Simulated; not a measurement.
Trial structure of SnGe3O8, not yet relaxed:

```cif
data_structure
_symmetry_space_group_name_H-M 'Cmmm'
_symmetry_Int_Tables_number 65
_cell_length_a 6.9301
_cell_length_b 6.9301
_cell_length_c 6.5975
_cell_angle_alpha 90.000
_cell_angle_beta 90.000
_cell_angle_gamma 90.000
_cell_volume 316.86
loop_
_atom_site_label
_atom_site_type_symbol
_atom_site_symmetry_multiplicity
_atom_site_Wyckoff_symbol
_atom_site_fract_x
_atom_site_fract_y
_atom_site_fract_z
_atom_site_occupancy
Sn1 Sn 2 a 0.00000 0.00000 0.00000 1
Ge1 Ge 4 l 0.00000 0.50000 0.25000 1
Ge2 Ge 2 d 0.00000 0.00000 0.50000 1
O1 O 8 n 0.00000 0.19403 0.25000 1
O2 O 4 g 0.19403 0.50000 0.00000 1
O3 O 4 h 0.19403 0.50000 0.50000 1
```

Method: DFT PBE, scalar-relativistic, plane waves, PAW. Plane waves to 420 eV, a k mesh through Γ of 4×4×4 on the computed 12-atom cell and Gaussian smearing (0.10 eV); no spin polarisation.

Energies over the elements count from the elements' standard structures at the same level (O₂ as a molecule), with no fitted energy shifts. The references include grey tin.

Question: How far from equilibrium is it?

Answer: The pressure is -26.3 GPa (the mean over three directions, positive in compression), the largest force is 1.92 eV/Å, and the energy is −1.21 eV/atom against the elements. The shortest distance is 2.12 Å.

Question: How much does it gain on relaxing, and where does it end?

Answer: Relaxing gains about 0.34 eV/atom in 13 ionic steps and ends at −1.558 eV/atom on the finer mesh. The symmetry stays Cmmm (No. 65). The volume per atom shrinks by 20.9 %, from 13.2 to 10.4 Å³. The shortest distance goes from 2.12 Å (Ge–O and Sn–O) to 1.90 Å (Ge–O). Conventional cell: a = 6.419 Å, b = 6.512 Å, c = 5.993 Å. Sn has 6 O at 2.04–2.08 Å; Ge on a site of symmetry mm2 is surrounded by 6 O at 1.93–1.94 Å; O on a site of symmetry m has 2 Ge at 1.90–1.93 Å and 1 Sn at 2.04 Å; 3 more sites not described.

The last run used a 6×6×6 mesh for its 12-atom cell and Gaussian smearing of 0.02 eV. The relaxation can't lower the symmetry of the start. A later test with randomly moved atoms came back to the same energy, though modes that don't fit the test's cell weren't probed.

Wall times with 12 atoms in the input, where recorded: PBE single point, 28 s; PBE cell relaxation (2 runs), 4.1 to 4.7 min each. They ran on one thread of Intel Xeon at 2.5 GHz (Skylake/Cascade Lake). Launch command: `dft run input.yaml --threads 1 --pin off --max-ram 2560MiB --backend cpu --events-out ev --progress --plain --runs-dir out`. The times give a sense of scale, and aren't a controlled comparison. The hosts were shared, and the program was a development build.
